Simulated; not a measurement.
# Structure optimisation: chlorine, Cl2 molecule

Computed with an electronic-structure code, DFT, RPBE, plane waves (420 eV) with PAW, scalar-relativistic. The PAW files were generated under PBE, with cores re-solved for the functional.

k-point mesh 1×1×1, Fermi-Dirac smearing 0.01 eV, no spin polarisation. The box is fixed.

Starting structure:

```cif
data_structure
_symmetry_space_group_name_H-M 'P 1'
_symmetry_Int_Tables_number 1
_cell_length_a 12.0000
_cell_length_b 12.3000
_cell_length_c 12.6000
_cell_angle_alpha 90.000
_cell_angle_beta 90.000
_cell_angle_gamma 90.000
_cell_volume 1859.76
loop_
_atom_site_label
_atom_site_type_symbol
_atom_site_fract_x
_atom_site_fract_y
_atom_site_fract_z
_atom_site_occupancy
Cl1 Cl 0.50000 0.50000 0.42063 1
Cl2 Cl 0.50000 0.50000 0.57937 1
```

Task: What is the relaxed bond length?

Result: 2.013 Å (start 2.000 Å).

Time and hardware: a run of the RPBE relaxation behind this (2 atoms in its input) took 3.9 s of wall time on 4 threads (processor not recorded). The program was a development build.
